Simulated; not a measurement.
Level of theory: DFT PBE, scalar-relativistic, plane waves, PAW. All cells share a 420 eV cutoff and Γ-centred k meshes spaced at most about 0.3 Å⁻¹ (about 0.25 or finer for metals, 2π included). No spin polarisation.

Each guess is relaxed in cell and atoms at zero pressure, on a coarse mesh first where it starts far from rest and then on a converged one. The steps can't lower the symmetry of the start, but it can rise. Energies are static (0 K, no zero-point motion).

Two unrelaxed guesses for Si2SnSe2:

A.

```xyz
10
Lattice="4.0073 0.0000 0.0000 -2.0036 3.4704 0.0000 0.0000 0.0000 17.2691" Properties=species:S:1:pos:R:3 pbc="T T T"
Si    2.0037    1.1568    2.9625
Si    0.0000    2.3136   11.5971
Si    2.0037    1.1568    5.6720
Si    0.0000    2.3136   14.3066
Sn    0.0000    0.0000    0.0000
Sn    0.0000    0.0000    8.6346
Se    0.0000    2.3136    1.8488
Se    2.0037    1.1568   10.4834
Se    0.0000    2.3136    6.7857
Se    2.0037    1.1568   15.4203
```

B.

```xyz
5
Lattice="3.9921 0.0000 0.0000 0.0000 3.9921 0.0000 0.0000 0.0000 5.0286" Properties=species:S:1:pos:R:3 pbc="T T T"
Si    1.9961    0.0000    1.7173
Si    0.0000    1.9961    1.7173
Sn    1.9961    1.9961    0.1066
Se    1.9961    0.0000    3.9520
Se    0.0000    1.9961    3.9520
```

Problem. Where do they end, and which end is lower?

Solution. A ends lower, by 241 meV/atom. A: P6_3/mmc at 24.0 Å³/atom → P6_3/mmc at 26.1 Å³/atom; B: P4mm at 16.0 Å³/atom → P4mm at 28.6 Å³/atom. The shortest distance is 2.49 Å (Si–Se) in the end of A and 2.19 Å (Si–Se) in the end of B. End of A. Conventional cell: a = 3.483 Å, c = 24.803 Å. Si has 3 Se at 2.49 Å; Sn has 6 Se at 3.43 Å and 6 Sn at 3.48 Å; Se has 3 Si at 2.49 Å and 3 Sn at 3.43 Å. End of B. Conventional cell: a = 5.153 Å, c = 5.394 Å. Around Si lie 1 Se at 2.19 Å and 2 Sn at 3.00 Å; around Sn lie 4 Si at 3.00 Å and 4 Se at 3.07 Å; Se is surrounded by 1 Si at 2.19 Å and 2 Sn at 3.07 Å.

Ends held by symmetry can be saddle points. Neither end is the lowest form computed: that has space group P-3m1 (No. 164) and lies 0.34 eV/atom below the better end. Even the lowest of the cells shown lies +0.18 eV/atom against the elements. Weakly bound directions are ill-defined at this level, which has no dispersion term (P6_3/mmc), and this can change margins and order among such cells. Some candidate types were left out of the draw beforehand, so a known form may be missing.
